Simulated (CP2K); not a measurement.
Settings test, CP2K on CdSiN2

Simulated with CP2K 2026.2. This is a test of settings. The cell was built from a prototype and was relaxed with r2SCAN in plane waves (unnamed code). It may be hypothetical. All runs are without spin polarisation.

Space group P3m1 (No. 156), trigonal; conventional cell a = 3.117 Å, c = 5.745 Å, 12.09 Å³ an atom. Around Cd lie 4 N at 2.15–2.29 Å; around Si lie 4 N at 1.62–1.91 Å; around N lie 3 Si at 1.91 Å and 1 Cd at 2.29 Å; around N lie 1 Si at 1.62 Å and 3 Cd at 2.15 Å.

The base run uses PBE in the SZV-MOLOPT-SR basis.

```
&GLOBAL
 PROJECT run
 RUN_TYPE ENERGY_FORCE
 PRINT_LEVEL LOW
&END GLOBAL
&FORCE_EVAL
 METHOD QS
 STRESS_TENSOR ANALYTICAL
 &DFT
  BASIS_SET_FILE_NAME BASIS_MOLOPT
  POTENTIAL_FILE_NAME GTH_POTENTIALS
  &QS
   EXTRAPOLATION USE_GUESS
  &END QS
  &MGRID
   CUTOFF 500
   REL_CUTOFF 50
  &END MGRID
  &XC
   &XC_FUNCTIONAL PBE
   &END XC_FUNCTIONAL
  &END XC
  &KPOINTS
   SCHEME MONKHORST-PACK 5 5 5
   SYMMETRY F
   FULL_GRID F
  &END KPOINTS
  &SCF
   ADDED_MOS 10
   EPS_SCF 1e-6
   MAX_SCF 80
   &DIAGONALIZATION
   &END DIAGONALIZATION
   &MIXING
    METHOD BROYDEN_MIXING
    ALPHA 0.3
   &END MIXING
   &SMEAR
    METHOD FERMI_DIRAC
    ELECTRONIC_TEMPERATURE [K] 232
   &END SMEAR
   &PRINT
    &ITERATION_INFO
    &END ITERATION_INFO
   &END PRINT
  &END SCF
  &PRINT
   &BAND_STRUCTURE
    FILE_NAME bands.bs
    ADDED_MOS 6
    &KPOINT_SET
     UNITS B_VECTOR
     SPECIAL_POINT 0.00000000 0.00000000 0.00000000
     NPOINTS 0
    &END KPOINT_SET
    &KPOINT_SET
     UNITS B_VECTOR
     SPECIAL_POINT 0.50000000 0.00000000 0.00000000
     NPOINTS 0
    &END KPOINT_SET
    &KPOINT_SET
     UNITS B_VECTOR
     SPECIAL_POINT 0.33333333 0.33333333 0.00000000
     NPOINTS 0
    &END KPOINT_SET
    &KPOINT_SET
     UNITS B_VECTOR
     SPECIAL_POINT 0.00000000 0.00000000 0.50000000
     NPOINTS 0
    &END KPOINT_SET
    &KPOINT_SET
     UNITS B_VECTOR
     SPECIAL_POINT 0.50000000 0.00000000 0.50000000
     NPOINTS 0
    &END KPOINT_SET
    &KPOINT_SET
     UNITS B_VECTOR
     SPECIAL_POINT 0.33333333 0.33333333 0.50000000
     NPOINTS 0
    &END KPOINT_SET
    &KPOINT_SET
     UNITS B_VECTOR
     SPECIAL_POINT 0.00000000 0.00000000 0.10000000
     NPOINTS 0
    &END KPOINT_SET
   &END BAND_STRUCTURE
  &END PRINT
 &END DFT
 &SUBSYS
  &CELL
   A 3.11732308 0.00000000 0.00000000
   B -1.55866154 2.69968098 0.00000000
   C -0.00000000 0.00000000 5.74458841
  &END CELL
  &COORD
   SCALED
   Cd 0.33333333 0.66666667 0.01073101
   Si 0.66666667 0.33333333 0.52360347
   N 0.33333333 0.66666667 0.40992777
   N 0.66666667 0.33333333 0.80573775
  &END COORD
  &KIND Cd
   BASIS_SET SZV-MOLOPT-SR-GTH
   POTENTIAL GTH-PBE
  &END KIND
  &KIND Si
   BASIS_SET SZV-MOLOPT-SR-GTH
   POTENTIAL GTH-PBE
  &END KIND
  &KIND N
   BASIS_SET SZV-MOLOPT-SR-GTH
   POTENTIAL GTH-PBE
  &END KIND
 &END SUBSYS
 &PRINT
  &STRESS_TENSOR
  &END STRESS_TENSOR
  &FORCES
  &END FORCES
 &END PRINT
&END FORCE_EVAL
```

Command: `cp2k.psmp -i run.inp`. It took 6.4 s on 2 threads of Arm Neoverse V2, with other jobs on the host, peak memory 0.24 GiB.

It converged with no gap (an overlap of 0.02 eV at the points read) and a pressure of 22.87 GPa (positive in compression). Pressures on CP2K's grid carry noise of some tenths of a GPa.

Each further run moved one setting: XC_FUNCTIONAL (functional, with the PBE potentials kept); ALPHA (mixing weight); REL_CUTOFF (grid cutoff relative to the Gaussians, in Ry); CUTOFF (density grid cutoff in Ry). Changes are from the base run, which isn't itself converged in every setting; energies of another Hamiltonian, functional, basis or charge aren't compared, and those at a high electronic temperature are mostly its entropy term. CP2K's gap is over the listed points.

| setting | how it ended | gap change (eV) | energy change (meV/atom) | pressure change (GPa) | time (s) |
| --- | --- | --- | --- | --- | --- |
| XC_FUNCTIONAL = BP | converged | 0.00 | – | 0.43 | 6.7 |
| ALPHA = 0.6 | converged | 0.00 | 0.0 | 0.00 | 6.1 |
| REL_CUTOFF = 80 | converged | 0.00 | 0.0 | 0.00 | 8.3 |
| CUTOFF = 120 | converged | 0.01 | 1.4 | -0.05 | 5.9 |
| CUTOFF = 280 | converged | 0.00 | 1.0 | -0.01 | 6.2 |
| ALPHA = 1.5 (poor on purpose) | converged | 0.00 | 0.0 | 0.00 | 6.8 |

ALPHA = 0.6 changes nothing that matters here. REL_CUTOFF = 80 changes nothing that matters here. CUTOFF = 280 changes nothing that matters here. ALPHA = 1.5 changes nothing that matters here.

The runs are scalar-relativistic, without spin-orbit coupling.
